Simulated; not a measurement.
Theory: DFT PBE, scalar-relativistic, plane waves, PAW. Cutoff 420 eV, Γ-centred meshes of about 0.25 Å⁻¹ or finer for metals and 0.3 Å⁻¹ for insulators (2π included), Gaussian smearing. No spin polarisation.

A search over trial structures of BiTe₂O gave this relaxed cell.

```yaml
crystal:
  lattice:
    - [3.91924, 0.00000, 0.00000]
    - [0.00000, 3.91924, 0.00000]
    - [0.00000, 0.00000, 13.49349]
  atoms:
    - { symbol: Bi, position: [0.00000, 0.50000, 0.90490] }
    - { symbol: Bi, position: [0.50000, 0.00000, 0.09510] }
    - { symbol: Te, position: [0.50000, 0.00000, 0.45079] }
    - { symbol: Te, position: [0.50000, 0.00000, 0.75053] }
    - { symbol: Te, position: [0.00000, 0.50000, 0.54921] }
    - { symbol: Te, position: [0.00000, 0.50000, 0.24947] }
    - { symbol: O, position: [0.50000, 0.50000, 0.00000] }
    - { symbol: O, position: [0.00000, 0.00000, 0.00000] }
```

Wave vectors count in units of this cell's reciprocal vectors.

Q: Does it survive phonon and random-displacement tests?

A: No. The phonons on a 2×2×1 q mesh of the computed 8-atom cell go imaginary, to 21i cm⁻¹ at q = (0.00, 0.00, 0.00). (Phonon run: 8×8×4 k mesh, Gaussian smearing of 0.10 eV.) With atoms moved at random and symmetry off, it falls by 60 meV/atom into P2_1/m (No. 11). Conventional cell: a = 4.235 Å, b = 3.875 Å, c = 12.657 Å, β = 96.2°. Around Bi lie 4 O at 2.34–2.50 Å and 4 Te at 3.39–3.53 Å; around Te on its first site lie 2 Te at 2.89 Å and 2 Te at 3.18 Å; Te on its second site has 2 Te at 3.18 Å, 4 Bi at 3.39–3.53 Å, 4 O at 3.67–3.91 Å and 2 Te at 3.88 Å; around O lie 4 Bi at 2.34–2.50 Å, 4 O at 2.85–2.90 Å, 4 Te at 3.67–3.91 Å and 2 O at 3.88 Å.

```cif
data_structure
_symmetry_space_group_name_H-M 'P 1'
_symmetry_Int_Tables_number 1
_cell_length_a 4.2352
_cell_length_b 3.8752
_cell_length_c 12.6573
_cell_angle_alpha 90.000
_cell_angle_beta 96.223
_cell_angle_gamma 90.000
_cell_volume 206.51
loop_
_atom_site_label
_atom_site_type_symbol
_atom_site_fract_x
_atom_site_fract_y
_atom_site_fract_z
_atom_site_occupancy
Bi1 Bi 0.20301 0.75000 0.90109 1
Bi2 Bi 0.79699 0.25000 0.09891 1
Te1 Te 0.15027 0.25000 0.43736 1
Te2 Te 0.68135 0.25000 0.74751 1
Te3 Te 0.84973 0.75000 0.56264 1
Te4 Te 0.31865 0.75000 0.25249 1
O1 O 0.75240 0.75000 0.99517 1
O2 O 0.24760 0.25000 0.00483 1
```

Weakly bound directions are ill-defined at this level, which has no dispersion term. Spin–orbit coupling, which can matter for Bi and Te, is left out. Phonons of metals hang on the k mesh and the smearing.

Wall time of the runs, where recorded: PBE cell relaxation (2 runs, 8 atoms), 6 to 12 min each on one thread; PBE phonon run, 19 min on 3 threads. They ran on Intel Xeon Platinum 8259CL (Skylake/Cascade Lake). Launch command of the longest: `dft run input.yaml --threads 3 --pin off --max-ram 7680MiB --backend cpu --events-out ev --progress --plain --runs-dir out`. Each time covers all that its run computed. The hosts were shared with other jobs. The program was a development build.
